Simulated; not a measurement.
**Single point on Os2N**

Cell: Os2N placed on the sites of the CdI2 structure (a generated, not necessarily known, phase), then sheared and rattled, expanded.

Computed with DFT, PBE, all-electron full-potential LAPW, scalar-relativistic, point nucleus (development build). k-points 3×3×2 (shift 0.0, 0.0, 0.5 mesh steps), Fermi–Dirac smearing of 0.15 eV. The mesh is coarse, so the numbers hold for this sampling and aren't converged over the zone. In metals such a mesh can move stress, forces and moments by their own size. No spin polarisation. The cell's electron count is odd, so a run with spin could end lower.

```
N Os
1.0
     3.20578   -0.04594   -0.17674
    -1.64268    2.91110    0.09534
    -0.28861    0.01314    4.82566
N Os
1 2
Direct
  0.85604 0.59073 0.31974
  0.16933 0.23696 0.55555
  0.48566 0.86969 0.04099
```

| atom | Fx (eV/Å) | Fy (eV/Å) | Fz (eV/Å) |
| --- | --- | --- | --- |
| N1 | 0.100 | 0.913 | 0.475 |
| Os2 | -0.327 | -0.308 | -1.137 |
| Os3 | 0.227 | -0.605 | 0.662 |

Stress tensor (GPa, compression positive):
```
-36.74  -0.48  -3.26
 -0.48 -36.97   3.38
 -3.26   3.38 -45.10
```

* All-electron free energy E − TS (its zero hangs on the relativistic scheme and nucleus): -940504.974 eV
* Pressure: -39.60 GPa
* Largest force: 1.223 eV/Å

The same functional by all-electron full-potential LAPW, scalar-relativistic valence, Dirac core shells, point nucleus gives -39.54 GPa and force components within 0.001 eV/Å of those above. Absolute energies of the two aren't comparable.
